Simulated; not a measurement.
A calculation with the unnamed code. Plane-wave DFT: an element X is put into a periodic supercell of the crystal below and the atoms relax. X is one of the candidates, and is told by the neutral defect's formation energy over the elements (uncorrected), its moments where the run had spin, and its relaxed neighbours, eight at most.

```
cell
1.0
     4.0647    0.0000    0.0000
    -2.0324    3.5202    0.0000
     0.0000    0.0000   13.9215
La Br
2 4
Direct
  0.3333 0.6667 0.2500
  0.6667 0.3333 0.7500
  0.3333 0.6667 0.6146
  0.6667 0.3333 0.1146
  0.6667 0.3333 0.3854
  0.3333 0.6667 0.8854
```

- host atoms in supercell: 24
- functional: PBEsol
- wave cutoff: 420 eV
- k mesh: 3, 3, 2
- k shift: 0, 0, 0.5 mesh steps
- gaussian smearing: 0.05 eV
- start displacement: 0.03 angstrom
- electrons started on: no chosen atoms
- candidate elements: Al, Cl, Ca, Ti, Mn, Bi
- found formation energy: 2.329 eV
- found largest move from host sites: 0.325 angstrom

```csv
supercell vector,supercell times a (host cell vectors),supercell times b (host cell vectors),supercell times c (host cell vectors)
A,-2,0,0
B,0,-2,0
C,0,0,1
```

```json
{"change element": "X", "change kind": "on La", "change place a (host cell vectors)": "-0.6667", "change place b (host cell vectors)": "-0.3333", "change place c (host cell vectors)": "0.25"}
```

```
found neighbour element  found neighbour distance (angstrom)
                     Br                                2.691
                     Br                                2.691
                     Br                                2.691
                     Br                                2.691
                     Br                                2.691
                     Br                                2.691
```

Problem. Which element is X?

Solution. Ti.

Caveats: one random start near the defect, so other minima are possible; the supercell is small.

Wall-clock times: PBEsol single point (24 atoms), 3.4 s; PBEsol cell relaxation (6 atoms), 14 s; PBEsol relaxation (24 atoms), 2 min. They ran on 8 threads of Arm Neoverse V2. Launch command: `dft run input.yaml --threads 8 --pin off --max-ram 14336MiB --backend cpu --events-out ev --progress --plain --runs-dir out`. Each time covers all that its run computed. The machines were shared with other jobs. The program was a development build.
